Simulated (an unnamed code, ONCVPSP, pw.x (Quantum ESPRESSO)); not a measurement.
# From atom to crystal: ONCV potential for aluminium

```
Element                 : Al
Generator               : ONCVPSP 4.0.1.1 (patched build)
Type                    : optimised norm-conserving Vanderbilt (ONCV)
Functional              : LDA (Perdew-Wang 92)
Relativity              : scalar-relativistic
Frozen core             : [Ne]
Valence charge          : 3
Reference configuration : 3s2 3p1
Partial waves           : 3s: rc 1.60 bohr, ncon 4, nbas 8, qcut 4.6 1/bohr, local; 3p: rc 2.00 bohr, ncon 5, nbas 8, qcut 4.3 1/bohr, 2 projectors, debl 1.1 Ha; d scattering state at 0.02 Ha: rc 1.60 bohr, ncon 3, nbas 7, qcut 5.3 1/bohr, 2 projectors, debl 1.8 Ha
Local potential         : the s channel
Core correction         : none
```

Crystal test: sc Al in pw.x 7.5, no spin, 12³ k-points, Fermi–Dirac smearing 0.01 Ry, cutoffs 90/360 Ry. The reference is all-electron LAPW (unnamed code) with the same functional, mesh and smearing; V0 and B0 come from Birch–Murnaghan fits to the pressures at five volumes. Errors are pseudo minus all-electron; Δ is the rms difference of the E(V) curves that follow from these fits, minima aligned, over ±6 % about the mean V0. Mesh and smearing are coarse, so the numbers serve the comparison and aren't converged zero-temperature values; the lattice is a test structure that the element need not adopt.

All-electron: a0 = 2.683 Å (V0 = 19.31 Å³/atom), B0 = 60.7 GPa.

Q: How far does the potential miss the all-electron equation of state?

A: mean pressure error (GPa): -0.37; a0 (Å): 2.678; a0 error (%): -0.19; B0 error (%): -1.4; Δ (meV/atom): 1.5.

```tsv
V (Å³/atom)	P all-electron (GPa)	P pseudo (GPa)
18.267	3.82	3.32
18.747	1.93	1.51
19.228	0.27	-0.08
19.709	-1.18	-1.48
20.189	-2.45	-2.71
```

Q: At the middle volume, how do free energy and pressure move when the wave cutoff is lowered (ecutrho kept at four times it)?

A:

```csv
cutoff (Ry),shift of F (meV/atom),shift of P (GPa)
40,+11.4,-0.02
54,+8.6,+0.06
72,+3.2,-0.11
```

The run at the middle volume (84 k-points, 6 iterations) took about 15 s on one core of a shared host (Neoverse-N1, 64 threads, 124 GiB, load 56).
